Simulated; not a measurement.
Electric field gradients in ZrO₂

The cell is a refined structure from the COD whose atoms were relaxed with PBE, the cell held.

```
CELL_PARAMETERS angstrom
5.05900 0.00000 0.00000
0.00000 5.20970 0.00000
-0.74509 0.00000 5.12239
ATOMIC_POSITIONS crystal
Zr 0.27676 0.03977 0.21112
Zr 0.72324 0.53977 0.28888
Zr 0.72324 0.96023 0.78888
Zr 0.27676 0.46023 0.71112
O 0.08540 0.36466 0.31661
O 0.91460 0.86466 0.18339
O 0.91460 0.63534 0.68339
O 0.08540 0.13534 0.81661
O 0.44493 0.76057 0.48587
O 0.55507 0.26057 0.01413
O 0.55507 0.23943 0.51413
O 0.44493 0.73943 0.98587
```

Atom numbers follow the list; atoms alike are taken as one site, whose name carries the number of the first.

Method: Kohn–Sham DFT, r2SCAN, plane waves and PAW (field gradients read without the response of the frozen cores, which leaves them typically 4 to 6 % off), scalar-relativistic, 500 eV cutoff, Γ-centred 4×4×4 k-points, Fermi–Dirac smearing 0.02 eV.

V_zz is the principal component of the electric field gradient with the largest magnitude, η = (V_xx − V_yy)/V_zz and C_Q = eQV_zz/h. Directions are in the Cartesian axes of the cell vectors above, for the atom listed; none is given where the gradient is under 0.02 or η is above 0.95.

```
site  first atom          first shell  V_zz (10²¹ V/m²)     η  direction of V_zz (x, y, z)
  Zr           1   7 O at 2.03–2.21 Å              7.42  0.32              -0.43 0.02 0.90
  O5           5  3 Zr at 2.03–2.19 Å              1.59  0.98                            –
  O9           9  4 Zr at 2.12–2.21 Å             -1.51  0.55               0.21 0.34 0.91
```

At this cell the r2SCAN pressure is 7 GPa, so with r2SCAN the cell would grow if it were relaxed. Without spin–orbit coupling (the program notes it for Zr) the gradients can shift by some per cent, and by up to a factor of two, as the program warns. Where η is near 1 the sign of V_zz means little.

Time and hardware: the run behind this (12 atoms in its input) took 25 s of wall time on one thread of Intel Xeon Platinum 8488C (Sapphire Rapids), with a peak memory of 0.82 GiB. Command: `dft run input.yaml --threads 1 --pin off --max-ram 3072MiB --backend cpu --events-out ev --progress --plain --runs-dir out`. The host was shared, so the time is rough. The program was a development build.
